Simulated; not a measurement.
Ge, simple cubic: geometry optimisation

Computed with DFT, r2SCAN, plane waves (500 eV) with PAW, scalar-relativistic. (PAW data from PBE, frozen cores regenerated.)

k-point mesh 11×11×11, Fermi-Dirac smearing 0.1 eV, no spin polarisation. Cell and atoms relax.

Starting structure:

```yaml
crystal:
  lattice:
    - [2.749147533, 0.0, 0.0]
    - [0.0, 2.749147533, 0.0]
    - [0.0, 0.0, 2.749147533]
  atoms:
    - { symbol: Ge, position: [0.0, 0.0, 0.0] }
hamiltonian:
  xc: r2scan
  pseudopotentials:
    kind: paw
    paw:
      Ge: "pseudopotentials/Ge.paw"
basis:
  ecutwfc: 500
  fft_grid_basis: typed
kpoints:
  mp_grid: { grid: [11, 11, 11], shift: [0, 0, 0] }
magnetization:
  spin_polarized: false
scf:
  occupations: { method: fermi_dirac, width: 0.1 }
relax:
  max_steps: 60
  f_tol: 0.01
  cell: {}
```

Q: The pressure at the start is -4.8 GPa. By how much does the volume change?

A: From 20.78 to 19.28 Å³ per atom, -7.2 %. The final cell has a = 2.682 Å.

Q: How much energy does the relaxation gain?

A: 24.0 meV per atom.

Path of the relaxation (the plane waves are chosen anew near the end, which can shift the energy a little):

```csv
step,E − E(final) (meV/atom),V (Å³/atom),P (GPa),max force (eV/Å)
0,24.04,20.778,-4.78,0.000
1,1.04,18.926,1.47,0.000
2,-0.38,19.331,-0.20,0.000
3,-0.43,19.283,-0.01,0.000
4,0.00,19.283,-0.02,0.000
```

Cost: the r2SCAN relaxation behind this took 14 s of wall time on one thread of Intel Xeon Platinum 8259CL (Skylake/Cascade Lake). Launch command: `dft run input.yaml --threads 1 --pin off --max-ram 3584MiB --backend cpu --events-out ev --progress --plain --runs-dir out`. The host was shared with other jobs. The program was a development build.
